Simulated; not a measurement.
Structure search for CdF₂

Method: DFT PBE, scalar-relativistic, plane waves, PAW. Settings: cutoff 420 eV, Γ-centred meshes spaced at most about 0.3 Å⁻¹ (2π included), Gaussian smearing. No spin polarisation.

The zero of energy is the elements' standard structures at the same level (F₂ as a molecule); no fitted shifts are applied.

These are static total energies at zero pressure. Only the structures computed here compete, so a lower one can exist. No dispersion correction is applied, so the spacing and binding between layers, chains or molecules are poorly described (R-3m, P-3m1), and this can change margins and order among such cells. Kohn–Sham gaps at this level usually fall short of measured ones.

Invented guesses and database cells were relaxed alike, and ends that match in structure were merged. ΔE counts from the first row. Coordination counts F atoms around Cd (those within 1.25 times the shortest such distance or 1.15 times the sum of covalent radii; the shortest distance is added where it is long for a bond). The ends were matched against large subsets of the Crystallography Open Database and the Materials Project, so a missing match doesn't prove that a structure is unreported.

| # | reached from | type and space group | atoms | Å³/atom | coordination | ΔE (meV/atom) | gap on mesh (eV) | in databases | checks |
| --- | --- | --- | --- | --- | --- | --- | --- | --- | --- |
| 1 | a cell as deposited in COD | fluorite, Fm-3m (No. 225) | 3 | 13.7 | Cd 8 from 2.4 Å | 0 | 2.92 | COD | no imaginary mode on a 2×2×2 q mesh |
| 2 | MnO2 type (P4_2/mnm) | rutile, P4_2/mnm (No. 136) | 6 | 16.0 | Cd 6 | 0 | 2.92 | no match | - |
| 3 | PbI2 type (R-3m) | R-3m (No. 166) | 6 | 15.6 | Cd 6 | 60 | 3.07 | no match | - |
| 4 | CrSe2 type (P-3m1) | cadmium iodide, P-3m1 (No. 164) | 3 | 18.1 | Cd 6 | 68 | 3.44 | no match | - |

The first two are tied within the noise. The first: Space group Fm-3m (No. 225), cubic, a = 5.481 Å. Around Cd lie 8 F at 2.37 Å; F is surrounded by 4 Cd at 2.37 Å and 6 F at 2.74 Å. Its energy over the elements is −2.177 eV/atom. It is a structure that the Crystallography Open Database (COD) lists.

```
Cd F
1.0
     0.00000    2.74065    2.74065
     2.74065    0.00000    2.74065
     2.74065    2.74065    0.00000
Cd F
1 2
Direct
  0.00000 0.00000 0.00000
  0.75000 0.75000 0.75000
  0.25000 0.25000 0.25000
```

The second: Space group P4_2/mnm (No. 136), tetragonal, a = 5.201 Å, c = 3.551 Å. Cd is surrounded by 6 F at 2.26–2.27 Å; F has 3 Cd at 2.26–2.27 Å. Counting F atoms around Cd, the first has Cd 8 from 2.4 Å and the second has Cd 6. Cells relaxed within their symmetry can be saddle points.
